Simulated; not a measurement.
**CsCl-type ScAs**

The computed numbers are results of PBE, scalar-relativistic (no spin polarisation) in a plane-wave PAW code at 420 eV, Γ-centred 10×10×10 mesh, 0.05 eV Gaussian smearing; PAW files: the program's generated set soft_2.

```
Sc As
1.0
     3.39027    0.00000    0.00000
     0.00000    3.39027    0.00000
     0.00000    0.00000    3.39027
Sc As
1 1
Direct
  0.00000 0.00000 0.00000
  0.50000 0.50000 0.50000
```

The start was a prototype's sites filled with these elements. The Crystallography Open Database lists the compound in space group Fm-3m (rock salt), so this is a trial structure.

The run above is the reference. The same cell was run again with other input settings; several of them aren't fit for production, so the rows show the settings' effect and aren't properties of the material.

| keys changed | outcome | ΔE (meV/atom) | P (GPa) | gap on the mesh (eV) | cell moment (μB) | largest force component (eV/Å) | SCF iterations | rough core-seconds | new warnings |
| --- | --- | --- | --- | --- | --- | --- | --- | --- | --- |
| none (reference) | converged | 0.0 | -0.1 | metal | – | 0.000 | – | – | – |
| scf.mixing.preconditioner: "ldos"; basis.ecutwfc: 420 → "500 eV" | converged | -0.5 | -0.1 | metal | – | 0.000 | 6 | 2.4 | – |
| hamiltonian.dispersion: "d3bj" | converged | – | -4.0 | metal | – | 0.000 | 6 | 1.7 | – |
| hamiltonian.hubbard: {"sites": [{"species": "Sc", "l": "d", "u_eff": 6.0}], "double_counting": "amf"} | converged | – | 0.3 | metal | – | 0.000 | 9 | 4 | filled band counts differ across k points |
| scf.initial_density.chi_scale: 0.1; scf.lower_state_search: "off" | converged | 0.0 | -0.1 | metal | – | 0.000 | 7 | 1.9 | – |
| scf.mixing.algorithm: "anderson"; scf.mixing.beta: 0.7; scf.n_extra_bands: 32 | converged | 0.0 | -0.1 | metal | – | 0.000 | 6 | 2.5 | – |

These changes also left energy (to 0.1 meV/atom), pressure, gap, moment and forces as in the reference: basis.xc_grid: 4; accuracy: "medium".

ΔE is the energy with the smearing extrapolated to zero. It is left out where the change alters the Hamiltonian or the spin treatment. The varied runs start from atomic densities (corrected by the program's trained start where that serves), with the default search for lower states unless a row changes it.

Problem. What happens with these changes: kpoints.mp_grid.shift: [0.5, 0.5, 0.5]; hamiltonian.xc: "pbe" → "revpbe"?

Solution. outcome converged, P (GPa) 1.9, gap on the mesh (eV) metal, largest force component (eV/Å) 0.000, SCF iterations 6, rough core-seconds 1.3.

The pair part of a dispersion correction pulls inward (a three-body part mostly pushes out), and in metals and ionic crystals with large ions it often overbinds.

2 further runs (cut off, refused for memory, with changed atoms or starts, or in doubt) are left out.

Hardware used for the timed runs behind this: 2 threads of Arm Neoverse V2. The hosts were shared, and the program was a development build.
